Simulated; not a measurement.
A free-standing Janus 2H monolayer of SrBrI was relaxed with 5 functionals in a PAW code, cell and atoms free, the symmetry of the start kept (meshes: PBE 6×6×1, r2SCAN 6×6×1, PBEsol 6×6×1, LDA 6×6×1, HSE06 6×6×1). Spin-unpolarised throughout. Whether this structure exists isn't addressed.

The r2SCAN result:
```cif
data_structure
_symmetry_space_group_name_H-M 'P 1'
_symmetry_Int_Tables_number 1
_cell_length_a 4.4727
_cell_length_b 4.4727
_cell_length_c 31.9667
_cell_angle_alpha 90.000
_cell_angle_beta 90.000
_cell_angle_gamma 120.000
_cell_volume 553.83
loop_
_atom_site_label
_atom_site_type_symbol
_atom_site_fract_x
_atom_site_fract_y
_atom_site_fract_z
_atom_site_occupancy
Sr1 Sr 0.33333 0.66667 0.28503 1
Br1 Br 0.66667 0.33333 0.33918 1
I1 I 0.66667 0.33333 0.22042 1
```
Two periodic directions, a and b.

In-plane lattice: a = 4.473 Å, b = 4.473 Å, γ = 120.0°; thickness between the outer nuclei 3.80 Å. Sr is surrounded by 3 Br at 3.11 Å and 3 I at 3.31 Å; Br is surrounded by 3 Sr at 3.11 Å; I is surrounded by 3 Sr at 3.31 Å.

Q: Order the functionals by the relaxed area, smallest first.
A. PBEsol
B. HSE06
C. PBE
D. r2SCAN
E. LDA

A: E (5.38 Å²/atom), A (5.59 Å²/atom), D (5.78 Å²/atom), B (5.82 Å²/atom), C (5.84 Å²/atom).

Q: What lattice does PBE give?

A: a = 4.500 Å; the area differs by +1.2 % from r2SCAN's. Sr has 3 Br at 3.12 Å and 3 I at 3.32 Å; Br has 3 Sr at 3.12 Å; I has 3 Sr at 3.32 Å.

Q: What lattice does LDA give?

A: a = 4.319 Å; the area differs by -6.8 % from r2SCAN's. Sr has 3 Br at 3.02 Å and 3 I at 3.22 Å; Br has 3 Sr at 3.02 Å; I has 3 Sr at 3.22 Å.

Q: Held at the r2SCAN cell, what mean stress do LDA and PBE find, and does its sign point to their own minimum?

A: Yes. LDA -1.39 N/m, and its relaxed area is -6.8 % from r2SCAN's; PBE +0.23 N/m, and its relaxed area is +1.2 % from r2SCAN's. Compression counts positive, so a positive stress asks for a larger cell.

Wall times with 3 atoms in the input: LDA single point, 3.4 s; PBE band structure, 6.2 s; PBE relaxation, 11 s; PBEsol relaxation, 13 s; LDA relaxation, 14 s; r2SCAN relaxation, 44 s; HSE06 relaxation, 8.5 min. They ran on 4 threads of Arm Neoverse V2. Launch command: `dft run input.yaml --threads 4 --pin off --max-ram 5529MiB --backend cpu --events-out ev --progress --plain --runs-dir out`. This isn't a like-for-like benchmark. The hosts were shared, and the program was a development build.
